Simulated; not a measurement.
**Ga₂N: start and end of a relaxation**

Recipe of this trial structure of Ga₂N: random cell by space group and Wyckoff sites (Fm-3m, No. 225). The dimensions are guesses.

POSCAR.start

```
Ga N
1.0
     0.00000    3.04337    3.04337
     3.04337    0.00000    3.04337
     3.04337    3.04337    0.00000
Ga N
2 1
Direct
  0.25000 0.25000 0.25000
  0.75000 0.75000 0.75000
  0.50000 0.50000 0.50000
```

The calculation used DFT PBE, scalar-relativistic, plane waves, PAW. Cutoff 420 eV, Gaussian smearing, Γ-centred meshes. Cell and atoms relax first on a coarse mesh and then on a finer one. In between, the cell is made exact in the group found at 0.06 Å. In metals the finer mesh still leaves noise of several meV/atom or more. The steps can't lower the symmetry of their start. No spin polarisation in the relaxation; trial moments died out in a coarse test.

POSCAR.end

```
Ga N
1.0
     0.00000    2.85105    2.85105
     2.85105    0.00000    2.85105
     2.85105    2.85105    0.00000
Ga N
2 1
Direct
  0.25000 0.25000 0.25000
  0.75000 0.75000 0.75000
  0.50000 0.50000 0.50000
```

The symmetry stays Fm-3m (No. 225). The end has the anti-fluorite type. The volume per atom shrinks by 17.8 %, from 18.8 to 15.4 Å³. The shortest distance goes from 2.64 Å (Ga–N) to 2.47 Å (Ga–N). The energy falls by about 0.11 eV/atom (the start's value is from the coarse mesh).

```
Volume per atom                             : 15.45 Å³
Density                                     : 5.50 g/cm³
Energy over the elements                    : +0.80 eV/atom
Gap on the 14×14×14 mesh of the 3-atom cell : 0 eV (a metal)
```

Energies over the elements count from the elements' standard structures at the same level (N₂ as a molecule), with no fitted energy shifts. It can't be a ground state, since the elements alone are lower.

The last run used Gaussian smearing of 0.10 eV. An odd number of electrons in the primitive cell allows no gap without spin; a larger cell or a magnetic state could open one. Symmetry constrained the relaxation, so the result can be a saddle point. In all, the 3 runs took 36 s on 1 thread of Arm Neoverse V1, with other jobs on the host. Another cell of Ga2N relaxed alike, in P-3m1, lies 0.67 eV/atom lower, so this cell isn't the stable form at this level.
